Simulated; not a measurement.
The elements of this relaxed trial crystal are hidden behind letters.

```
lattice vectors (Å)
   1.3361    0.7714    5.8015
  -1.3361    0.7714    5.8015
   0.0000   -1.5428    5.8015
fractional positions
X 0.0001 0.0001 0.0001
Z 0.5579 0.5579 0.5579
Z 0.7760 0.7760 0.7760
```

All numbers below come from DFT PBE, scalar-relativistic, plane waves, PAW. Settings of the last relaxation (3-atom cell): 420 eV, 18×18×18 k points, Gaussian smearing of 0.10 eV, no spin polarisation.

| Quantity | Value |
| --- | --- |
| Space group | R3m (No. 160) |
| Conventional cell | a = 2.672 Å, c = 17.404 Å |
| Volume per atom | 11.96 Å³ |
| Density | 6.68 g/cm³ |
| Energy over the elements | −0.26 eV/atom |
| Gap on the 18×18×18 mesh of the 3-atom cell | 0 eV (a metal) |

Energies are uncorrected and count from the elements' standard states at the same level.

Question: X is a p-block element of period 3 and Z is a d-block element of period 4. Which elements are they?

Answer: X = Al, Z = Ni, so the formula is AlNi2, here in the 3R molybdenite type. Density times volume gives a mean mass of 6.68 × 11.96/1.6605 = 48.1 u per atom, and this set has 48.1 u. Among the elements that the hints allow, noble gases aside, only these give it. Around Al lie 6 Ni at 2.44–2.45 Å and 6 Al at 2.67 Å; Ni on its first site has 3 Al at 2.44 Å and 9 Ni at 2.53–2.67 Å; around Ni on its second site lie 3 Al at 2.45 Å and 9 Ni at 2.53–2.67 Å.

Trial moments died out on the coarse mesh, so the last step has no spin; another magnetic start might hold. This cell was reached by moving the atoms of another relaxed cell at random and relaxing again, last within the group found; it had no such test of its own.

Wall times with 3 atoms in the input, where recorded: PBE single point (2 runs), 1.3 to 5.7 s each; PBE cell relaxation, 1.8 min. They ran on one thread of Intel Xeon 6975P-C (Granite Rapids). Launch command: `dft run input.yaml --threads 1 --pin off --max-ram 2560MiB --backend cpu --events-out ev --progress --plain --runs-dir out`. Each time covers all that its run computed. The hosts were shared, so the times are rough. The program was a development build.
